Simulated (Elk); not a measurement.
## Turning relativity up and down in Cu (bcc type)

```xyz
1
Lattice="-1.4402 1.4402 1.4402 1.4402 -1.4402 1.4402 1.4402 1.4402 -1.4402" Properties=species:S:1:pos:R:3 pbc="T T T"
Cu    0.0000    0.0000    0.0000
```

This is a prototype cell at a chosen volume, and whether it is the ground state is a separate question.

Computed with Elk 11.2.3 (with local patches); functional PBE, with spin–orbit coupling. Settings: a Γ-centred 19×19×19 k mesh, Fermi–Dirac smearing of 0.082 eV, R·Kmax = 7.5, lmax = 8, sphere radii Cu 2.24 bohr, no spin polarisation. Methods: all-electron APW+lo with Dirac cores.

Elk's basis wasn't converged run by run.

The speed of light is multiplied by the factor in the first column at a fixed cell: 100 is the non-relativistic limit, and factors under 1 make relativity stronger than in nature. Core levels are depths below the Fermi level (valence top where gapped); d and s states are counted within 12 eV under the Fermi level.

```json
{"c/c0": "0.9", "N(EF), interpolated DOS (states/eV/atom)": "0.34", "Cu 3s (eV)": "113.5", "Cu 2p splitting (eV)": "25.46", "centre of filled d (eV)": "-2.69", "filled s in the sphere (e)": "0.43", "sphere electrons − Z, Cu": "?"}
{"c/c0": "1", "N(EF), interpolated DOS (states/eV/atom)": "0.33", "Cu 3s (eV)": "112.5", "Cu 2p splitting (eV)": "20.49", "centre of filled d (eV)": "?", "filled s in the sphere (e)": "0.42", "sphere electrons − Z, Cu": "-1.088"}
{"c/c0": "1.3", "N(EF), interpolated DOS (states/eV/atom)": "0.33", "Cu 3s (eV)": "110.9", "Cu 2p splitting (eV)": "12.00", "centre of filled d (eV)": "-2.76", "filled s in the sphere (e)": "0.41", "sphere electrons − Z, Cu": "-1.084"}
{"c/c0": "100", "N(EF), interpolated DOS (states/eV/atom)": "0.32", "Cu 3s (eV)": "108.7", "Cu 2p splitting (eV)": "0.00", "centre of filled d (eV)": "-2.84", "filled s in the sphere (e)": "0.40", "sphere electrons − Z, Cu": "-1.078"}
```

Problem. Fill in "centre of filled d (eV)" for the row "1".

Solution. -2.72.

Problem. Fill in "sphere electrons − Z, Cu" for the row "0.9".

Solution. -1.090.

Run times: 4 timed runs behind this took 84 to 92 s of wall time each, on one thread of Arm Neoverse V2. Launch command: `OMP_NUM_THREADS=1 elk`. The hosts were shared with other jobs, which can slow a run.
